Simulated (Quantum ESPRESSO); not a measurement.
# GaN (F-43m): modes at Γ and the response to a field

Aim: the zone-centre modes of GaN (F-43m).

Calculated with Quantum ESPRESSO 7.5; DFT LDA, scalar-relativistic, plane waves, PseudoDojo norm-conserving pseudopotentials.

## (1) Set-up

Symmetry: F-43m, No. 216, cubic system. The conventional cell has a = 4.507 Å, b = 4.507 Å, c = 4.507 Å, α = 90.00°, β = 90.00°, γ = 90.00°. Nearest to Ga lie 4 N at 1.95 Å. Nearest to N lie 4 Ga at 1.95 Å. Farther neighbours and most contacts between anions are not listed.

## (2) A first look

Before anything dear is run, a loose run with smearing shows whether this is a metal and how far the cell is from rest.

Input file probe.in:

```
 &control
    calculation='scf',
    prefix='x',
    outdir='./tmp',
    pseudo_dir='./pseudo',
    tprnfor=.true.,
    tstress=.true.,
    verbosity='high',
 /
 &system
    ibrav=0,
    nat=2,
    ntyp=2,
    ecutwfc=92.0,
    occupations='smearing',
    smearing='gaussian',
    degauss=0.01,
 /
 &electrons
    conv_thr=1.0d-07,
    mixing_beta=0.7,
    electron_maxstep=100,
 /
ATOMIC_SPECIES
 Ga     69.7230  Ga.upf
 N      14.0070  N.upf
CELL_PARAMETERS angstrom
    -2.253500610    0.000000000    2.253500610
     0.000000000    2.253500610    2.253500610
    -2.253500610    2.253500610    0.000000000
ATOMIC_POSITIONS crystal
 Ga     0.000000000   0.000000000   0.000000000
 N      0.750000000   0.750000000   0.750000000
K_POINTS automatic
 8 8 8 0 0 0
```

On the command line:

```sh
$ OMP_NUM_THREADS=1 mpirun -n 4 pw.x -nk 4 -in probe.in > probe.out
```

Log:

```text
[banners, grids, parts of the stress and lines that vanish by symmetry left out]
Program PWSCF v.7.5
     Message from routine setup:
     using ibrav=0 with symmetry is DISCOURAGED, use correct ibrav instead
[...]
kinetic-energy cutoff     =      92.0000  Ry
     charge density cutoff     =     368.0000  Ry
     scf convergence threshold =      1.0E-07
[...]
Exchange-correlation= SLA  PW   NOGX NOGC
                           (   1   4   0   0   0   0   0)
[...]
24 Sym. Ops. (no inversion) found
[...]
(     0          1          0      )
                  (     0          0          1      )
[...]
(  0.0000000  1.0000000  0.0000000 )
                  ( -0.0000000 -0.0000000  1.0000000 )
[...]
(     1          0         -1      )
                  (     0          0         -1      )
[...]
(  0.0000000  1.0000000  0.0000000 )
[...]
(    -1          0          1      )
                  (    -1          0          0      )
[...]
( -0.0000000 -0.0000000  1.0000000 )
                  (  0.0000000 -1.0000000 -0.0000000 )
[...]
number of k points=    29  Gaussian smearing, width (Ry)=  0.0100
[...]
End of self-consistent calculation
[...]
the Fermi energy is    11.2209 ev
!    total energy              =    -173.54814849 Ry
[...]
convergence has been achieved in   7 iterations
[...]
atom    1 type  1   force =    -0.00000000    0.00000000   -0.00000000
     atom    2 type  2   force =     0.00000000   -0.00000000    0.00000000
[...]
Total force =     0.000000     Total SCF correction =     0.000000
[...]
total   stress  (Ry/bohr**3)                   (kbar)     P=      -69.49
[...]
XML data file, charge density, pseudopotentials, collected wavefunctions

   JOB DONE.
```

It took 3.9 s on 4 MPI ranks of Intel Xeon Platinum 8375C at 2.90GHz (Ice Lake), shared host; 15 s of CPU time.

This step gave:

| Item | Value |
| --- | --- |
| volume per atom | 11.44 Å³ |
| pressure | -6.949 GPa |
| gap on the k-mesh | 1.769 eV |

A gap of 1.8 eV opens on this mesh, so the crystal is taken as an insulator; the start stands at -6.9 GPa.

## (3) Relaxation

The relaxation runs at a cutoff a fifth above that of the response, since stress converges more slowly with the basis than frequencies do. Forces and stress are brought to rest with tight thresholds.

Input file relax.in:

```
 &control
    calculation='vc-relax',
    prefix='x',
    outdir='./tmp',
    pseudo_dir='./pseudo',
    tprnfor=.true.,
    tstress=.true.,
    forc_conv_thr=2.0d-05,
    etot_conv_thr=1.0d-07,
    nstep=40,
 /
 &system
    ibrav=0,
    nat=2,
    ntyp=2,
    ecutwfc=110,
    occupations='fixed',
    nbnd=11,
 /
 &electrons
    conv_thr=1.0d-11,
    mixing_beta=0.7,
    electron_maxstep=100,
 /
 &ions
 /
 &cell
    press_conv_thr=0.2,
 /
ATOMIC_SPECIES
 Ga     69.7230  Ga.upf
 N      14.0070  N.upf
CELL_PARAMETERS angstrom
    -2.253500610    0.000000000    2.253500610
     0.000000000    2.253500610    2.253500610
    -2.253500610    2.253500610    0.000000000
ATOMIC_POSITIONS crystal
 Ga     0.000000000   0.000000000   0.000000000
 N      0.750000000   0.750000000   0.750000000
K_POINTS automatic
 10 10 10 0 0 0
```

On the command line:

```sh
$ OMP_NUM_THREADS=1 mpirun -n 4 pw.x -nk 4 -in relax.in > relax.out
```

Log:

```text
[banners, grids, parts of the stress and lines that vanish by symmetry left out]
[banner, memory and clock lines left out]
Program PWSCF v.7.5

[...]
kinetic-energy cutoff     =     110.0000  Ry
     charge density cutoff     =     440.0000  Ry
     scf convergence threshold =      1.0E-11
[...]
energy convergence thresh.=      1.0E-07
     force convergence thresh. =      2.0E-05
     press convergence thresh. =      2.0E-01
     Exchange-correlation= SLA  PW   NOGX NOGC
                           (   1   4   0   0   0   0   0)
[...]
24 Sym. Ops. (no inversion) found
[...]
number of k points=    47
[...]
End of self-consistent calculation
[...]
highest occupied, lowest unoccupied level (ev):    10.2215   11.9913
!    total energy              =    -173.54822490 Ry
[...]
convergence has been achieved in  14 iterations
[...]
atom    1 type  1   force =    -0.00000000   -0.00000000    0.00000000
     atom    2 type  2   force =     0.00000000    0.00000000   -0.00000000
     Total force =     0.000000     Total SCF correction =     0.000000
[...]
total   stress  (Ry/bohr**3)                   (kbar)     P=      -67.92
[...]
number of bfgs steps    =   0
[...]
CELL_PARAMETERS (angstrom)
[...]
ATOMIC_POSITIONS (crystal)
Ga               0.0000000000        0.0000000000       -0.0000000000
N                0.7500000000        0.7500000000        0.7500000000
[...]
New effective cutoffs (rho, wfc):  450.07  112.58
[...]
End of self-consistent calculation
[...]
highest occupied, lowest unoccupied level (ev):    10.7929   12.7936
!    total energy              =    -173.54953547 Ry
[...]
convergence has been achieved in   8 iterations
[...]
atom    1 type  1   force =    -0.00000000   -0.00000000    0.00000000
     atom    2 type  2   force =     0.00000000    0.00000000   -0.00000000
     Total force =     0.000000     Total SCF correction =     0.000000
[...]
total   stress  (Ry/bohr**3)                   (kbar)     P=       -2.93
[...]
number of bfgs steps    =   1
[...]
CELL_PARAMETERS (angstrom)
[...]
ATOMIC_POSITIONS (crystal)
Ga               0.0000000000        0.0000000000       -0.0000000000
N                0.7500000000        0.7500000000        0.7500000000
[...]
New effective cutoffs (rho, wfc):  450.54  112.70
[...]
End of self-consistent calculation
[...]
highest occupied, lowest unoccupied level (ev):    10.8187   12.8296
!    total energy              =    -173.54953761 Ry
[...]
convergence has been achieved in   8 iterations
[...]
atom    1 type  1   force =     0.00000000   -0.00000000    0.00000000
     atom    2 type  2   force =    -0.00000000    0.00000000   -0.00000000
     Total force =     0.000000     Total SCF correction =     0.000000
[...]
total   stress  (Ry/bohr**3)                   (kbar)     P=        0.19
[...]
number of bfgs steps    =   2
[...]
small trust_radius: resetting bfgs history
[...]
CELL_PARAMETERS (angstrom)
[...]
ATOMIC_POSITIONS (crystal)
Ga               0.0000000000        0.0000000000       -0.0000000000
N                0.7500000000        0.7500000000        0.7500000000
[...]
New effective cutoffs (rho, wfc):  450.51  112.69
[...]
End of self-consistent calculation
[...]
highest occupied, lowest unoccupied level (ev):    10.8171   12.8274
!    total energy              =    -173.54953762 Ry
[...]
convergence has been achieved in   6 iterations
[...]
atom    1 type  1   force =     0.00000000   -0.00000000    0.00000000
     atom    2 type  2   force =    -0.00000000    0.00000000   -0.00000000
     Total force =     0.000000     Total SCF correction =     0.000000
[...]
total   stress  (Ry/bohr**3)                   (kbar)     P=       -0.01
[...]
bfgs converged in   4 scf cycles and   3 bfgs steps
[...]
End of BFGS Geometry Optimization
     Final enthalpy           =    -173.5495376207 Ry
     File ./tmp/x.bfgs deleted, as requested
[...]
CELL_PARAMETERS (angstrom)
[...]
ATOMIC_POSITIONS (crystal)
Ga               0.0000000000        0.0000000000       -0.0000000000
N                0.7500000000        0.7500000000        0.7500000000
[...]
Final scf calculation at the relaxed structure.
[...]
kinetic-energy cutoff     =     110.0000  Ry
     charge density cutoff     =     440.0000  Ry
     scf convergence threshold =      1.0E-13
[...]
press convergence thresh. =      2.0E-01
     Exchange-correlation= SLA  PW   NOGX NOGC
                           (   1   4   0   0   0   0   0)
[...]
24 Sym. Ops. (no inversion) found
[...]
number of k points=    47
[...]
End of self-consistent calculation
[...]
highest occupied, lowest unoccupied level (ev):    10.8171   12.8274
!    total energy              =    -173.54952714 Ry
[...]
convergence has been achieved in  16 iterations
[...]
atom    1 type  1   force =    -0.00000000   -0.00000000   -0.00000000
     atom    2 type  2   force =    -0.00000000   -0.00000000    0.00000000
     Total force =     0.000000     Total SCF correction =     0.000000
[...]
total   stress  (Ry/bohr**3)                   (kbar)     P=        0.04
[...]
XML data file, charge density, pseudopotentials, collected wavefunctions
```

Run time: 35 s. Hardware: 4 MPI ranks; 2.3 min of CPU time.

The steps of the relaxation:

| step | energy less that of the first step (eV) | largest force (eV/Å) | pressure (GPa) | volume (Å³) |
| --- | --- | --- | --- | --- |
| 1 | 0.0000 | 0.0000 | -6.79 | 22.89 |
| 2 | -0.0178 | 0.0000 | -0.29 | 22.10 |
| 3 | -0.0179 | 0.0000 | 0.02 | 22.07 |
| 4 | -0.0179 | 0.0000 | 0.00 | 22.07 |
| 5 | -0.0177 | 0.0000 | 0.00 | 22.07 |

| conventional cell, symmetrised | before | after | change |
| --- | --- | --- | --- |
| a (Å) | 4.507 | 4.453 | -1.2 % |
| b (Å) | 4.507 | 4.453 | -1.2 % |
| c (Å) | 4.507 | 4.453 | -1.2 % |
| volume (Å³/atom) | 11.44 | 11.04 | -3.6 % |

The relaxed structure:

```
CELL_PARAMETERS angstrom
-2.22641 0.00000 2.22641
0.00000 2.22641 2.22641
-2.22641 2.22641 0.00000
ATOMIC_POSITIONS crystal
Ga 0.00000 0.00000 0.00000
N 0.75000 0.75000 0.75000
```

The last row of the table of steps is pw.x's closing run on a basis chosen anew for the final cell, so its energy can jump.

Read from the output:

```yaml
volume_per_atom: 11.04 Å³
pressure: 0.004 GPa
gap_on_the_k_mesh: 2.010 eV
```

The volume changes by -3.6 % from the cell with which this run began.

## (4) Self-consistent run for the response

The response is built on this ground state, so it is converged far tighter than an energy would need. With a gap, occupations are fixed, which also allows the response to an electric field.

Input file scf.in:

```
 &control
    calculation='scf',
    prefix='x',
    outdir='./tmp',
    pseudo_dir='./pseudo',
    tprnfor=.true.,
    tstress=.true.,
 /
 &system
    ibrav=0,
    nat=2,
    ntyp=2,
    ecutwfc=92.0,
    occupations='fixed',
    nbnd=11,
 /
 &electrons
    conv_thr=1.0d-12,
    mixing_beta=0.7,
    electron_maxstep=100,
 /
ATOMIC_SPECIES
 Ga     69.7230  Ga.upf
 N      14.0070  N.upf
CELL_PARAMETERS angstrom
    -2.226412628    0.000000000    2.226412628
     0.000000000    2.226412628    2.226412628
    -2.226412628    2.226412628    0.000000000
ATOMIC_POSITIONS crystal
 Ga     0.000000000   0.000000000   0.000000000
 N      0.750000000   0.750000000   0.750000000
K_POINTS automatic
 12 12 12 0 0 0
```

On the command line:

```sh
$ OMP_NUM_THREADS=1 mpirun -n 4 pw.x -nk 4 -in scf.in > scf.out
```

Log:

```text
[banners, grids, parts of the stress and lines that vanish by symmetry left out]
[banner, memory and clock lines left out]
Program PWSCF v.7.5

[...]
kinetic-energy cutoff     =      92.0000  Ry
     charge density cutoff     =     368.0000  Ry
     scf convergence threshold =      1.0E-12
[...]
Exchange-correlation= SLA  PW   NOGX NOGC
                           (   1   4   0   0   0   0   0)
[...]
24 Sym. Ops. (no inversion) found
[...]
number of k points=    72
[...]
End of self-consistent calculation
[...]
highest occupied, lowest unoccupied level (ev):    10.8171   12.8274
!    total energy              =    -173.54948303 Ry
[...]
convergence has been achieved in  19 iterations
[...]
atom    1 type  1   force =     0.00000000   -0.00000000    0.00000000
     atom    2 type  2   force =    -0.00000000    0.00000000   -0.00000000
     Total force =     0.000000     Total SCF correction =     0.000000
[...]
total   stress  (Ry/bohr**3)                   (kbar)     P=        0.31
[...]
XML data file, charge density, pseudopotentials, collected wavefunctions
```

Elapsed: 14 s, on 4 MPI ranks.

This step gave:

```yaml
pressure: 0.031 GPa
```

The cell stands at 0.031 GPa, close enough for phonons.

(Continued in part 2 of 4.)

[Host names and launcher messages were left out of these logs when they were recorded.]

[Logs are printed without paths, hosts, clocks, repeated set-up lines and the standing remarks that a program may print on its own settings, such as how far it seeks lower states.]

[Hosts, paths, dates, database ids (printed as entryN), source tags and the programs' standing remarks are cut or masked in the printed files.]
